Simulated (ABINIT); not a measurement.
A run of ABINIT 10.8.3 (patched build) is set up as follows.

Contents of run.abi:

```
pp_dirpath "./"
pseudos "Zr.upf, C.upf"

acell 3*1.0
rprim
     3.2399486688     1.8497319609    10.0729073176
    -3.1686398534     1.8187404525    10.0563589859
     0.0088155724    -3.5945085329    10.0514060137
ntypat 2
znucl 40 6
natom 3
typat 1 1 2
xred
     0.2555700000     0.2555700000     0.2555700000
     0.7444300000     0.7444300000     0.7444300000
     0.0000000000     0.0000000000     0.0000000000
chkprim 0
chksymtnons 0
tolsym 1.0e-6

ecut 37.0

kptopt 1
ngkpt 7 7 7
nshiftk 1
shiftk 0.0 0.0 0.0

ixc -116133

nband 18
occopt 3
tsmear 0.05 eV

nstep 100
tolvrs 1.0e-10

iomode 3
prtwf 0
prtden 0
prteig 0
prtebands 0
enunit 1
```

Potentials or basis: PseudoDojo NC SR PBEsol v0.4.1 standard.

Launch:

```sh
$ abinit run.abi > log 2>&1
```

Question: What does it give for the band gap on the k mesh?

Answer: None (metal or under the smearing width).

Question: Predict the largest force.

Answer: 0.164 eV/Å.

Question: Estimate the pressure.

Answer: -4.2 GPa.

Forces on the atoms (eV/Å):
```
Zr   0.077  0.118  0.084
Zr  -0.077 -0.118 -0.084
C    0.000  0.000  0.000
```

Timing: the PBEsol single point behind this (3 atoms in its input) took 14 min (wall time) on one thread of Arm Neoverse V1. The host was shared with other jobs.
